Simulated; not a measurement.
Method: DFT PBE, scalar-relativistic, plane waves, PAW. Cutoff 420 eV, Γ-centred meshes of about 0.25 Å⁻¹ or finer for metals and 0.3 Å⁻¹ for insulators (2π included), Gaussian smearing. No spin polarisation.

Temperature and zero-point effects are left out.

Compare these two cells of Hf3O, each relaxed at this level.

A.

```cif
data_structure
_symmetry_space_group_name_H-M 'P6_322'
_symmetry_Int_Tables_number 182
_cell_length_a 5.5941
_cell_length_b 5.5941
_cell_length_c 5.1372
_cell_angle_alpha 90.000
_cell_angle_beta 90.000
_cell_angle_gamma 120.000
_cell_volume 139.23
loop_
_atom_site_label
_atom_site_type_symbol
_atom_site_symmetry_multiplicity
_atom_site_Wyckoff_symbol
_atom_site_fract_x
_atom_site_fract_y
_atom_site_fract_z
_atom_site_occupancy
Hf1 Hf 6 g 0.66433 0.66433 0.00000 1
O1 O 2 c 0.33333 0.66667 0.25000 1
```

B.

```cif
data_structure
_symmetry_space_group_name_H-M 'P-31c'
_symmetry_Int_Tables_number 163
_cell_length_a 5.5934
_cell_length_b 5.5934
_cell_length_c 10.2698
_cell_angle_alpha 90.000
_cell_angle_beta 90.000
_cell_angle_gamma 120.000
_cell_volume 278.26
loop_
_atom_site_label
_atom_site_type_symbol
_atom_site_symmetry_multiplicity
_atom_site_Wyckoff_symbol
_atom_site_fract_x
_atom_site_fract_y
_atom_site_fract_z
_atom_site_occupancy
Hf1 Hf 12 i 0.66551 0.66874 0.12423 1
O1 O 2 b 0.00000 0.00000 0.00000 1
O2 O 2 c 0.33333 0.66667 0.25000 1
```

Question: Which would you expect to be lower, and how large is the difference?

Answer: They are level within the accuracy (4 meV/atom apart, with B the lower in these runs). A has space group P6_322 (No. 182), 17.4 Å³/atom and no gap on its mesh; B has space group P-31c (No. 163), 17.4 Å³/atom and no gap. Counting Hf atoms around O (those within 1.25 times the shortest such distance or 1.15 times the sum of covalent radii, 1.27 where that leaves under three), A and B both have O 6. Both come from trial cells of a structure search.

The k mesh leaves some 4 meV/atom of noise in the energy of each metallic cell. Spin–orbit coupling, which can matter for Hf, is left out. Cells relaxed within their symmetry can be saddle points.

Timing: of two of the runs behind this (PBE cell relaxation; inputs of 8 to 16 atoms), the shorter needed 4.9 min of wall time and the longer 9.3 min, on one thread of Arm Neoverse V2. Launch command: `dft run input.yaml --threads 1 --pin off --max-ram 2560MiB --backend cpu --events-out ev --progress --plain --runs-dir out`. The hosts were shared, and the program was a development build.
